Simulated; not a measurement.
The calculation used DFT PBE, scalar-relativistic, plane waves, PAW. All cells share a 420 eV cutoff and Γ-centred k meshes spaced at most about 0.3 Å⁻¹ (about 0.25 or finer for metals, 2π included). No spin polarisation in the final relaxations.

These are static total energies at zero pressure. All come from trial cells, and lower structures may exist.

Task: Order these relaxed structures of As2CO3 by energy, lowest first, with the energy over the lowest of them.
1. Space group P-3m1 (No. 164), trigonal, a = 5.334 Å, c = 4.135 Å. As is surrounded by 3 O at 1.78 Å and 3 C at 3.29 Å; around C lie 6 As at 3.29 Å and 12 O at 3.37 Å (long against covalent radii, as for large ions); around O lie 2 As at 1.78 Å, 4 O at 2.67 Å and 4 C at 3.37 Å.
2. Space group P-3m1 (No. 164), trigonal, a = 4.092 Å, c = 4.403 Å. Around As lie 1 O at 1.78 Å, 3 O at 2.38 Å, 4 O at 2.57–2.62 Å and 3 C at 2.64 Å; C is surrounded by 2 O at 2.20 Å, 6 As at 2.64 Å and 6 O at 2.77 Å; around O on a site of symmetry -3m lie 2 C at 2.20 Å, 6 O at 2.48 Å and 6 As at 2.57 Å; around O on a site of symmetry 3m lie 1 As at 1.78 Å, 3 As at 2.38 Å, 3 O at 2.48 Å, 1 As at 2.62 Å and 3 C at 2.77 Å.
3. Space group P6/mmm (No. 191), hexagonal, a = 5.599 Å, c = 2.873 Å. As is surrounded by 6 O at 2.16 Å, 2 As at 2.87 Å, 3 C at 3.23 Å and 3 As at 3.23 Å; C is surrounded by 2 C at 2.87 Å, 12 O at 3.15 Å and 6 As at 3.23 Å (long against covalent radii, as for large ions); around O lie 4 As at 2.16 Å, 6 O at 2.80–2.87 Å and 4 C at 3.15 Å.
4. Space group P-4m2 (No. 115), tetragonal, a = 3.066 Å, c = 6.656 Å. Around As lie 5 O at 2.22–2.26 Å, 2 C at 2.44 Å and 2 O at 2.44 Å; C has 4 O at 2.17 Å and 4 As at 2.44 Å; around O on a site of symmetry -4m2 lie 4 C at 2.17 Å and 4 As at 2.44 Å; O on a site of symmetry 2mm is surrounded by 5 As at 2.22–2.26 Å.

Result: 4 (0 meV/atom), 1 (31 meV/atom), 2 (222 meV/atom), 3 (340 meV/atom). Forms: 4 P-4m2; 1 P-3m1; 2 P-3m1; 3 P6/mmm. Even the lowest lies +0.51 eV/atom against the elements.

No dispersion correction is applied, so the spacing and binding between layers, chains or molecules are poorly described (P-3m1 at 17.0 Å³/atom, P-3m1 at 10.6 Å³/atom), and this can change margins and order among such cells. C stands nearly free of neighbours here, and without spin polarisation the energy of such atoms comes out too high. A magnetic state wasn't ruled out in cells without spin, among them P-3m1 at 17.0 Å³/atom. Cells relaxed within their symmetry can be saddle points. Some candidate types were left out of the draw beforehand, so a known form may be missing.

Timing: 4 of the runs behind this (PBE cell relaxation; inputs of 6 atoms) took 2 to 4.4 min of wall time each, on one thread of Arm Neoverse N1. Launch command: `dft run input.yaml --threads 1 --pin off --max-ram 2560MiB --backend cpu --events-out ev --progress --plain --runs-dir out`. The hosts were shared, so the times are rough. The program was a development build.
